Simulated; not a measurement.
# RbNbRu₆: from a trial structure to a relaxed crystal

Level of theory: DFT PBE, scalar-relativistic, plane waves, PAW. Cutoff 420 eV, Γ-centred k mesh, Gaussian smearing, no spin polarisation in the final step.

RbNbRu₆ was placed on the sites of a reported ZrTiF6 cell (Fm-3m, No. 225), with Nb in place of Zr, Rb in place of Ti, Ru in place of F, at a guessed volume.

```
Rb Nb Ru
1.0
     0.00000    4.49374    4.49374
     4.49374    0.00000    4.49374
     4.49374    4.49374    0.00000
Rb Nb Ru
1 1 6
Direct
  0.50000 0.50000 0.50000
  0.00000 0.00000 0.00000
  0.24318 0.24318 0.75682
  0.75682 0.75682 0.24318
  0.75682 0.24318 0.24318
  0.24318 0.75682 0.75682
  0.24318 0.75682 0.24318
  0.75682 0.24318 0.75682
```

Steps on the 4×4×4 mesh (8 atoms). 5 of 6 steps are shown, and the free energy counts from the last. Trial steps that were taken back and renewals of the plane-wave basis can be among the rows.

| step | ΔF (meV/atom) | V (Å³/atom) | P (GPa) | largest force component (eV/Å) |
| --- | --- | --- | --- | --- |
| 1 | 209.4 | 22.69 | 17.84 | 1.797 |
| 2 | 10.9 | 26.17 | 1.20 | 0.429 |
| 3 | 4.4 | 26.62 | 0.49 | 0.248 |
| 4 | 1.6 | 27.05 | 0.10 | 0.045 |
| 6 | 0.0 | 27.18 | 0.09 | 0.004 |

A final relaxation ran on a 8×8×8 mesh. The relaxed crystal, Fm-3m (No. 225):

```cif
data_structure
_symmetry_space_group_name_H-M 'Fm-3m'
_symmetry_Int_Tables_number 225
_cell_length_a 9.5640
_cell_length_b 9.5640
_cell_length_c 9.5640
_cell_angle_alpha 90.000
_cell_angle_beta 90.000
_cell_angle_gamma 90.000
_cell_volume 874.81
loop_
_atom_site_label
_atom_site_type_symbol
_atom_site_symmetry_multiplicity
_atom_site_Wyckoff_symbol
_atom_site_fract_x
_atom_site_fract_y
_atom_site_fract_z
_atom_site_occupancy
Rb1 Rb 4 b 0.50000 0.00000 0.00000 1
Nb1 Nb 4 a 0.00000 0.00000 0.00000 1
Ru1 Ru 24 e 0.50000 0.00000 0.74247 1
```

- Volume per atom: 27.34 Å³
- Density: 5.96 g/cm³
- Energy over the elements: 3.24 eV/atom
- Gap on the 8×8×8 mesh: 0 eV (a metal)

Energies over the elements count from the elements' standard structures at the same level, with no empirical corrections.

The final run used a 8×8×8 mesh on its 8-atom cell and 0.10 eV smearing. For metals, differences of a few meV/atom aren't resolved.

Symmetry constrained the relaxation, so the result can be a saddle point.

Cost: 3 runs of about 4.2 core-minutes in all, on Arm Neoverse N1 (shared hosts).